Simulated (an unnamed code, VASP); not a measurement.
# MgSe: VASP beside the unnamed code

```
Mg Se
1.0
     0.00000    2.97347    2.97347
     2.97347    0.00000    2.97347
     2.97347    2.97347    0.00000
Mg Se
1 1
Direct
  0.00000 0.00000 0.00000
  0.25000 0.25000 0.25000
```

The cell comes from a database or a generator and needn't be the stable form of this composition.

Alike in both runs: functional r2SCAN; k mesh 8 × 8 × 8; occupations gaussian, width 0.02 eV; no spin polarisation.

The unnamed code relaxed the structure, and its values are those at the end. VASP's run is a single point on that final structure, the one shown.

|  | VASP | unnamed code |
| --- | --- | --- |
| version | VASP 6.6.1 | unnamed code |
| potentials or method | VASP PAW PBE potentials, release 64 (Mg, Se) | scalar-relativistic, plane waves, PAW |
| plane-wave cutoff (eV) | 520 | 500 |
| valence electrons in the cell | 8 | 26 |

```tsv
	VASP	unnamed code	unnamed code less VASP
gap on the k mesh at the Fermi level (eV)	3.32	3.33	+0.016
least direct gap on the mesh (eV)	3.32	3.33	+0.016
pressure (GPa)	-0.2	0.0	+0.20
```

The two sets of potentials don't hold the same shells in valence.

Caveats: the PAW data sets were made with another functional, which shifts forces and pressure a little (VASP). r2SCAN opens gaps a little over a GGA but as a rule still falls short of measured ones.

How long it took:

|  | VASP | unnamed code |
| --- | --- | --- |
| wall time | not given | 8.7 s |
| run on | 1 core | 2 threads |
| processor | Intel Xeon Platinum 8488C (Sapphire Rapids) | Intel Xeon 6975P-C (Granite Rapids) |
| launch command | `mpirun -np 1 vasp_std > vasp.out` | `dft run input.yaml --threads 2 --pin off --max-ram 5120MiB --backend cpu --events-out ev --progress --plain --runs-dir out` |

Each time is that of a single run on a shared host, so it is rough. The unnamed code's time covers its whole relaxation, of 4 steps. The unnamed code was a development build.
